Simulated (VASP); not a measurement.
# Zn (an interface model) in VASP: notebook

One crystal, Zn (an interface model), is run at these levels: PBE; tasks: single point.

Program: VASP 6.6.1. These are calculated values, not measurements. Logs are shortened: lines on timing, memory, paths and dates and some standing lists are left out, and cuts for length are marked.

**1. The structure**

The cell holds a interface, 12 atoms: a = 2.686 Å, b = 2.686 Å, c = 29.525 Å, α = 90.00°, β = 90.00°, γ = 120.00°.

The cell was built by a generator and needn't be a form met in nature.

**2. Single point, PBE**

Contents of INCAR:

```
PREC = Accurate ; ENCUT = 520
EDIFF = 1E-6 ; ISMEAR = 1
SIGMA = 0.1 ; LREAL = F
LASPH = T ; NELM = 80
ALGO = Normal ; ISIF = 2
LWAVE = F ; LCHARG = T
GGA = PE ; LVHAR = T
KPAR = 4
```

Contents of KPOINTS:

```
Automatic mesh
0
Gamma
  20 20 3
```

Contents of POSCAR:

```
Zn
1.0
    2.6859310000      0.0000000000      0.0000000000
   -1.3429655000      2.3260845200      0.0000000000
    0.0000000000      0.0000000000     29.5247377300
Zn
12
Direct
    0.0000000000      0.0000000000      0.0000000000
    0.3333330000      0.6666670000      0.0833333300
    0.0000000000      0.0000000000      0.1666666700
    0.3333330000      0.6666670000      0.2500000000
    0.6666670000      0.3333330000      0.3333333300
    0.0000000000      0.0000000000      0.4166666700
    0.6666670000      0.3333330000      0.5000000000
    0.0000000000      0.0000000000      0.5833333300
    0.3333330000      0.6666670000      0.6666666700
    0.6666670000      0.3333330000      0.7500000000
    0.3333330000      0.6666670000      0.8333333300
    0.6666670000      0.3333330000      0.9166666700
```

Potentials or basis: VASP PAW PBE potentials, release 64 (Zn).

Launch:

```bash
cat potpaw_PBE.64/Zn/POTCAR > POTCAR
mpirun -np 4 vasp_std > vasp.out
```

OUTCAR:

```text
PREC = Accurate
   ENCUT = 520
   EDIFF = 1E-6
   ISMEAR = 1
   LREAL = F
   LASPH = T
   NELM = 80
   ISIF = 2
   GGA = PE

 ion  position               nearest neighbor table
   1  0.000  0.000  0.000-   2 2.91  12 2.91  12 2.91   2 2.91  12 2.91   2 2.91
   2  0.333  0.667  0.083-   1 2.91   3 2.91   1 2.91   1 2.91   3 2.91   3 2.91
   3  0.000  0.000  0.167-   4 2.91   2 2.91   4 2.91   4 2.91   2 2.91   2 2.91
   4  0.333  0.667  0.250-   3 2.91   5 2.91   5 2.91   3 2.91   3 2.91   5 2.91
   5  0.667  0.333  0.333-   4 2.91   4 2.91   6 2.91   6 2.91   6 2.91   4 2.91
   6  0.000  0.000  0.417-   7 2.91   5 2.91   7 2.91   7 2.91   5 2.91   5 2.91
   7  0.667  0.333  0.500-   6 2.91   8 2.91   6 2.91   8 2.91   6 2.91   8 2.91
   8  0.000  0.000  0.583-   7 2.91   9 2.91   7 2.91   7 2.91   9 2.91   9 2.91
   9  0.333  0.667  0.667-  10 2.91  10 2.91   8 2.91   8 2.91   8 2.91  10 2.91
  10  0.667  0.333  0.750-   9 2.91  11 2.91   9 2.91  11 2.91   9 2.91  11 2.91
  11  0.333  0.667  0.833-  10 2.91  10 2.91  12 2.91  12 2.91  10 2.91  12 2.91
  12  0.667  0.333  0.917-   1 2.91  11 2.91  11 2.91   1 2.91   1 2.91  11 2.91

  LATTYP: Found a hexagonal cell.
 ALAT       =     2.6859310000
 C/A-ratio  =    10.9923664197

  Lattice vectors:

 A1 = (   2.6859310000,   0.0000000000,   0.0000000000)
 A2 = (  -1.3429655000,   2.3260845200,   0.0000000000)
 A3 = (   0.0000000000,   0.0000000000,  29.5247377300)

Analysis of symmetry for initial positions (statically):
=====================================================================
 Subroutine PRICEL returns following result:

  LATTYP: Found a trigonal (rhomboedric) cell.
 ALAT       =     9.9630027770
 COS(alpha) =     0.9636604762

  Lattice vectors:

 A1 = (  -0.0000013430,   1.5507237887,  -9.8415791449)
 A2 = (   1.3429641570,  -0.7753607313,  -9.8415791449)
 A3 = (  -1.3429628141,  -0.7753630574,  -9.8415794402)

   3 primitive cells build up your supercell.

 Routine SETGRP: Setting up the symmetry group for a
 hexagonal supercell.

 Subroutine GETGRP returns: Found 12 space group operations
 (whereof  6 operations were pure point group operations)
 out of a pool of 24 trial point group operations.

The static configuration has the point symmetry C_3v.
 The point group associated with its full space group is D_3d.

Analysis of symmetry for dynamics (positions and initial velocities):
=====================================================================
 Subroutine PRICEL returns following result:

  LATTYP: Found a trigonal (rhomboedric) cell.
 ALAT       =     9.9630027770
[... 136 lines left out ...]
   EFERMI =   0.00;   METHOD = LEGACY
   ISMEAR =     1;   SIGMA  =   0.10  broadening in eV -4-tet -1-fermi 0-gaus
   EFERMI_NEDOS =   21; number of points for ismear=-14 and -15
   IALGO  =     38    algorithm
   IMIX   =      4    mixing-type and parameters
     AMIX     =   0.40;   BMIX     =  1.00
     AMIX_MAG =   1.60;   BMIX_MAG =  1.00
  volume/ion in A,a.u.               =      15.37       103.73
  Fermi-wavevector in a.u.,A,eV,Ry     =   1.507394  2.848562 30.915668  2.272238
  Thomas-Fermi vector in A             =   2.617986
   LORBIT       =      0    0 simple, 1 ext, 2 COOP (PROOUT), +10 PAW based schemes
   GGA     = PE    functional components
   LHFCALC =     F    Hartree Fock is set to
   AEXX    =    0.0000 exact exchange contribution
   IVDW    =     0    specifies the selected vdW correction
   LEPSILON=     F    determine dielectric tensor
   LRPA    =     F    only Hartree local field effects (RPA)
 non-spin polarized calculation
 Methfessel and Paxton  Order N= 1 SIGMA  =   0.10
  energy-cutoff  :      520.00
  volume of cell :      184.46
 maximum number of plane-waves:      5043
   NGX =  9   NGY =  9   NGZ =109

 number of electron     144.0000019 magnetization

 Free energy of the ion-electron system (eV)
  ---------------------------------------------------
  ext. energy  EPLUGINS =         0.00000000
  ---------------------------------------------------
  free energy    TOTEN  =       -13.15197726 eV

  energy without entropy =      -13.15157858  energy(sigma->0) =      -13.15184437

 E-fermi :   2.9986     XC(G=0): -11.4984

 val. band max:        2.9936921873   @ k =   0.3500   0.3000   0.3333
 cond. band min:       2.9989870169   @ k =   0.4000   0.1000   0.0000
 fundamental gap:      0.0052948297
 Fermi energy:         2.9985640639

 k-point     1 :       0.0000    0.0000    0.0000
  band No.  band energies     occupation
      1      -7.2752      2.00000
      2      -7.1052      2.00000
      3      -7.1052      2.00000
      4      -6.6227      2.00000
      5      -6.6227      2.00000
      6      -5.9850      2.00000
[... 2077 lines left out ...]
     83       9.3563      0.00000
     84       9.4006      0.00000

 [... further k-points ...]

 [bands above 84 left out]

------------------------ aborting loop because EDIFF is reached ----------------------------------------

  FORCE on cell =-STRESS in cart. coord.  units (eV):
  Direction    XX          YY          ZZ          XY          YZ          ZX
  --------------------------------------------------------------------------------------
  -------------------------------------------------------------------------------------
  Total       -0.6796129     -0.6796129     -0.6703851     -0.0000000      0.0000000      0.0000000
  in kB       -5.9029050     -5.9029052     -5.8227553     -0.0000000      0.0000000      0.0000000
  external PRESSURE =      -5.8761885 kB  Pullay stress =       0.0000000 kB

 VOLUME and BASIS-vectors are now :
 -----------------------------------------------------------------------------
  energy-cutoff  :      520.00
  volume of cell :      184.46
      direct lattice vectors                 reciprocal lattice vectors
     2.685931000  0.000000000  0.000000000     0.372310383  0.214953496  0.000000000
    -1.342965500  2.326084520  0.000000000     0.000000000  0.429906992  0.000000000
     0.000000000  0.000000000 29.524737730     0.000000000  0.000000000  0.033869903

 POSITION                                       TOTAL-FORCE (eV/Angst)
 -----------------------------------------------------------------------------------
      0.00000      0.00000      0.00000        -0.000000     -0.000000      0.020871
     -0.00000      1.55072      2.46039        -0.000000      0.000000      0.025648
      0.00000      0.00000      4.92079         0.000000     -0.000000     -0.025648
     -0.00000      1.55072      7.38118         0.000000      0.000000     -0.020871
      1.34297      0.77536      9.84158        -0.000000     -0.000000      0.020871
      0.00000      0.00000     12.30197        -0.000000      0.000000      0.025648
      1.34297      0.77536     14.76237         0.000000     -0.000000     -0.025648
      0.00000      0.00000     17.22276         0.000000      0.000000     -0.020871
     -0.00000      1.55072     19.68316        -0.000000     -0.000000      0.020871
      1.34297      0.77536     22.14355        -0.000000      0.000000      0.025648
     -0.00000      1.55072     24.60395        -0.000000     -0.000000     -0.025648
      1.34297      0.77536     27.06434         0.000000      0.000000     -0.020871
 -----------------------------------------------------------------------------------
    total drift:                               -0.000000     -0.000001     -0.000107

  FREE ENERGIE OF THE ION-ELECTRON SYSTEM (eV)
  ---------------------------------------------------
  free  energy   TOTEN  =       -13.1519772637 eV

  energy  without entropy=      -13.1515785811  energy(sigma->0) =      -13.15184437
```

OSZICAR:

```text
N       E                     dE             d eps       ncg     rms          rms(c)
DAV:   1     0.122314756807E+04    0.12231E+04   -0.66387E+04 20820   0.267E+03
DAV:   2     0.126215349572E+03   -0.10969E+04   -0.10612E+04 20812   0.578E+02
DAV:   3    -0.909861051217E+01   -0.13531E+03   -0.13123E+03 21238   0.183E+02
DAV:   4    -0.143175073462E+02   -0.52189E+01   -0.51415E+01 23038   0.398E+01
DAV:   5    -0.143512482036E+02   -0.33741E-01   -0.33573E-01 22504   0.266E+00    0.948E+00
DAV:   6    -0.132192969639E+02    0.11320E+01   -0.61692E+00 23564   0.240E+01    0.724E+00
DAV:   7    -0.131788178799E+02    0.40479E-01   -0.21731E-01 22582   0.370E+00    0.407E+00
DAV:   8    -0.131523824734E+02    0.26435E-01   -0.19983E-02 24320   0.273E+00    0.285E-01
DAV:   9    -0.131519152239E+02    0.46725E-03   -0.51340E-03 23764   0.169E+00    0.100E-01
DAV:  10    -0.131519155889E+02   -0.36502E-06   -0.21881E-03 26888   0.656E-01    0.575E-02
DAV:  11    -0.131519850203E+02   -0.69431E-04   -0.92512E-04 22078   0.383E-01    0.298E-02
DAV:  12    -0.131519815996E+02    0.34207E-05   -0.67781E-05 22962   0.654E-02    0.113E-02
DAV:  13    -0.131519772415E+02    0.43581E-05   -0.13027E-05 23652   0.637E-02    0.194E-03
DAV:  14    -0.131519772637E+02   -0.22235E-07   -0.38299E-06 19092   0.109E-02
   1 F= -.13151977E+02 E0= -.13151844E+02  d E =-.398683E-03
```

stdout:

```text
POSCAR found type information on POSCAR Zn
 POSCAR found :  1 types and      12 ions
 scaLAPACK will be used
 LDA part: xc-table for (Slater+PW92), standard interpolation
 POSCAR, INCAR and KPOINTS ok, starting setup
 FFT: planning ... GRIDC
 FFT: planning ... GRID_SOFT
 FFT: planning ... GRID
 WAVECAR not read
 entering main loop
```

It took 7.5 min on 4 MPI ranks of Intel Xeon Platinum 8488C (Sapphire Rapids), shared host; peak memory 1.2 GiB.

Results:

```
Free energy            : -13.1520 eV
Pressure               : -0.6 GPa
Largest force          : 0.026 eV/Å
Band gap on the k mesh : none (metal or under the smearing width)
```

Forces in eV/Å, atoms in the order of the input:
```
Zn   0.000  0.000  0.021
Zn   0.000  0.000  0.026
Zn   0.000  0.000 -0.026
Zn   0.000  0.000 -0.021
Zn   0.000  0.000  0.021
Zn   0.000  0.000  0.026
Zn   0.000  0.000 -0.026
Zn   0.000  0.000 -0.021
Zn   0.000  0.000  0.021
Zn   0.000  0.000  0.026
Zn   0.000  0.000 -0.026
Zn   0.000  0.000 -0.021
```

**3. Single point, PBE**

Contents of INCAR:

```
SYSTEM = Zn
PREC = Accurate ; ENCUT = 520
EDIFF = 1E-6 ; ISMEAR = 1
SIGMA = 0.1 ; LREAL = .False.
LASPH = .True. ; NELM = 100
ALGO = Normal ; ISIF = 2
LWAVE = .False. ; LCHARG = .True.
GGA = PE ; LVHAR = .True.
NBANDS = 84 ; KPAR = 4
```

Contents of KPOINTS:

```
Automatic mesh
0
Gamma
  20 20 3
  0 0 0
```

POSCAR is that of step 2.

Potentials or basis: VASP PAW PBE potentials, release 64 (Zn).

Launch:

```bash
cat potpaw_PBE.64/Zn/POTCAR > POTCAR
mpirun -np 4 vasp_std > vasp.out
```

OUTCAR:

```text
SYSTEM = Zn
   PREC = Accurate
   ENCUT = 520
   EDIFF = 1E-6
   ISMEAR = 1
   LREAL = .False.
   LASPH = .True.
   NELM = 100
   ISIF = 2
   GGA = PE

 ion  position               nearest neighbor table
   1  0.000  0.000  0.000-   2 2.91  12 2.91  12 2.91   2 2.91  12 2.91   2 2.91
   2  0.333  0.667  0.083-   1 2.91   3 2.91   1 2.91   1 2.91   3 2.91   3 2.91
   3  0.000  0.000  0.167-   4 2.91   2 2.91   4 2.91   4 2.91   2 2.91   2 2.91
   4  0.333  0.667  0.250-   3 2.91   5 2.91   5 2.91   3 2.91   3 2.91   5 2.91
   5  0.667  0.333  0.333-   4 2.91   4 2.91   6 2.91   6 2.91   6 2.91   4 2.91
[... 2330 lines left out ...]
  energy-cutoff  :      520.00
  volume of cell :      184.46
      direct lattice vectors                 reciprocal lattice vectors
     2.685931000  0.000000000  0.000000000     0.372310383  0.214953496  0.000000000
    -1.342965500  2.326084520  0.000000000     0.000000000  0.429906992  0.000000000
     0.000000000  0.000000000 29.524737730     0.000000000  0.000000000  0.033869903

 POSITION                                       TOTAL-FORCE (eV/Angst)
 -----------------------------------------------------------------------------------
      0.00000      0.00000      0.00000         0.000000      0.000000      0.020867
     -0.00000      1.55072      2.46039         0.000000     -0.000000      0.025636
      0.00000      0.00000      4.92079        -0.000000      0.000000     -0.025636
     -0.00000      1.55072      7.38118        -0.000000     -0.000000     -0.020867
      1.34297      0.77536      9.84158         0.000000      0.000000      0.020867
      0.00000      0.00000     12.30197        -0.000000     -0.000000      0.025636
      1.34297      0.77536     14.76237        -0.000000      0.000000     -0.025636
      0.00000      0.00000     17.22276         0.000000     -0.000000     -0.020867
     -0.00000      1.55072     19.68316         0.000000      0.000000      0.020867
      1.34297      0.77536     22.14355         0.000000     -0.000000      0.025636
     -0.00000      1.55072     24.60395        -0.000000      0.000000     -0.025636
      1.34297      0.77536     27.06434        -0.000000     -0.000000     -0.020867
 -----------------------------------------------------------------------------------
    total drift:                               -0.000000     -0.000001     -0.000107

  FREE ENERGIE OF THE ION-ELECTRON SYSTEM (eV)
  ---------------------------------------------------
  free  energy   TOTEN  =       -13.1519773402 eV

  energy  without entropy=      -13.1515785722  energy(sigma->0) =      -13.15184442
```

OSZICAR:

```text
N       E                     dE             d eps       ncg     rms          rms(c)
DAV:   1     0.121757609768E+04    0.12176E+04   -0.67130E+04 20360   0.273E+03
DAV:   2     0.121373549879E+03   -0.10962E+04   -0.10661E+04 20328   0.588E+02
DAV:   3    -0.939469070612E+01   -0.13077E+03   -0.12713E+03 20664   0.184E+02
DAV:   4    -0.143149806429E+02   -0.49203E+01   -0.48415E+01 22388   0.392E+01
DAV:   5    -0.143511772325E+02   -0.36197E-01   -0.35965E-01 21828   0.260E+00    0.948E+00
DAV:   6    -0.132176984441E+02    0.11335E+01   -0.63833E+00 22784   0.245E+01    0.724E+00
DAV:   7    -0.131787188507E+02    0.38980E-01   -0.23161E-01 21704   0.378E+00    0.407E+00
DAV:   8    -0.131524265496E+02    0.26292E-01   -0.20480E-02 23320   0.279E+00    0.289E-01
DAV:   9    -0.131519320100E+02    0.49454E-03   -0.53094E-03 22992   0.174E+00    0.103E-01
DAV:  10    -0.131519160907E+02    0.15919E-04   -0.23851E-03 25596   0.669E-01    0.587E-02
DAV:  11    -0.131519864822E+02   -0.70391E-04   -0.94051E-04 21480   0.403E-01    0.305E-02
DAV:  12    -0.131519816977E+02    0.47845E-05   -0.72377E-05 22060   0.750E-02    0.116E-02
DAV:  13    -0.131519774589E+02    0.42388E-05   -0.20756E-05 22312   0.762E-02    0.322E-03
DAV:  14    -0.131519773402E+02    0.11875E-06   -0.42017E-06 19212   0.116E-02
   1 F= -.13151977E+02 E0= -.13151844E+02  d E =-.398768E-03
```

Wall time 6.8 min (4 MPI ranks of Intel Xeon Platinum 8559C (Emerald Rapids), shared host); peak memory 1.1 GiB.

What came out:

```yaml
Free_energy: -13.1520 eV
Pressure: -0.6 GPa
Largest_force: 0.026 eV/Å
Band_gap_on_the_k_mesh: none (metal or under the smearing width)
```

Forces in eV/Å, atoms in the order of the input:
```
Zn   0.000  0.000  0.021
Zn   0.000  0.000  0.026
Zn   0.000  0.000 -0.026
Zn   0.000  0.000 -0.021
Zn   0.000  0.000  0.021
Zn   0.000  0.000  0.026
Zn   0.000  0.000 -0.026
Zn   0.000  0.000 -0.021
Zn   0.000  0.000  0.021
Zn   0.000  0.000  0.026
Zn   0.000  0.000 -0.026
Zn   0.000  0.000 -0.021
```

Levels at points of the mesh, in eV from the Fermi level:
```tsv
k point	band 68	band 69	band 70	band 71	band 72	band 73	band 74	band 75	band 76	band 77
(0.00, 0.00, 0.00)	-6.67	-6.67	-5.16	-5.16	-3.48	-2.86	-0.80	-0.80	1.86	1.86
(0.50, 0.00, 0.00)	-2.06	-2.06	-1.75	-1.43	-1.43	-0.37	-0.37	0.27	0.84	0.85
```
